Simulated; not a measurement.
All numbers below come from an electronic-structure code, DFT PBE, scalar-relativistic, plane waves, PAW. Settings: cutoff 420 eV, Γ-centred meshes spaced at most about 0.3 Å⁻¹, and about 0.25 Å⁻¹ or finer for metals (2π included), Gaussian smearing. Spin is collinear.

All energies are static (0 K, no zero-point motion).

Compare these two cells of Zr2Br3Cl, each relaxed at this level.

A. (parallel moments up to 1.1 μB)

Space group P-4m2 (No. 115). a = 4.844 Å, b = 4.844 Å, c = 6.757 Å, α = 90.00°, β = 90.00°, γ = 90.00°
| atom | site | symmetry | x | y | z |
| --- | --- | --- | --- | --- | --- |
| Zr | 2g | 2mm. | 0.5000 | 0.0000 | 0.7930 |
| Br | 2g | 2mm. | 0.5000 | 0.0000 | 0.4029 |
| Br | 1a | -4m2 | 0.0000 | 0.0000 | 0.0000 |
| Cl | 1b | -4m2 | 0.5000 | 0.5000 | 0.0000 |

B. (parallel moments up to 0.8 μB)

Space group P-6m2 (No. 187). a = 4.566 Å, b = 4.566 Å, c = 9.517 Å, α = 90.00°, β = 90.00°, γ = 120.00°
```json
{"atom": "Zr", "site": "1c", "symmetry": "-6m2", "x": "0.3333", "y": "0.6667", "z": "0.0000"}
{"atom": "Zr", "site": "1f", "symmetry": "-6m2", "x": "0.6667", "y": "0.3333", "z": "0.5000"}
{"atom": "Br", "site": "2i", "symmetry": "3m.", "x": "0.6667", "y": "0.3333", "z": "0.7834"}
{"atom": "Br", "site": "1d", "symmetry": "-6m2", "x": "0.3333", "y": "0.6667", "z": "0.5000"}
{"atom": "Cl", "site": "1a", "symmetry": "-6m2", "x": "0.0000", "y": "0.0000", "z": "0.0000"}
```

Question: Which would you expect to be lower, and how large is the difference?

Answer: B is lower, by 43 meV/atom. A has space group P-4m2 (No. 115), 26.4 Å³/atom and no gap on its mesh; B has space group P-6m2 (No. 187), 28.6 Å³/atom and no gap. Counting Br or Cl atoms around Zr (for each partner element, those within 1.25 times its shortest distance or 1.15 times the sum of covalent radii, where it is the nearest in units of that sum or under 1.3; a plus sign parts groups by distance over the sum of covalent radii; a slash parts the counts of unlike sites), A has Zr 5 and B has Zr 5/3+6. The lower one is the more open, so pressure narrows the difference. In A, Zr is surrounded by 1 Br at 2.64 Å, 2 Br at 2.80 Å and 2 Cl at 2.80 Å; Br on a site of symmetry 2mm has 1 Zr at 2.64 Å, 2 Cl at 3.64 Å, 6 Br at 3.64–3.67 Å and 4 Zr at 3.67 Å; around Cl lie 4 Zr at 2.80 Å, 4 Br at 3.43 Å and 4 Br at 3.64 Å; 1 more site not described. In B, Zr on its first site has 3 Cl at 2.64 Å and 6 Br at 3.35 Å; around Br on a site of symmetry 3m lie 1 Zr at 2.70 Å, 3 Zr at 3.35 Å and 3 Cl at 3.35 Å; Cl has 3 Zr at 2.64 Å and 6 Br at 3.35 Å; 2 more sites not described. Both come from invented guesses.

Another magnetic order may lie lower. Cells relaxed within their symmetry can be saddle points.
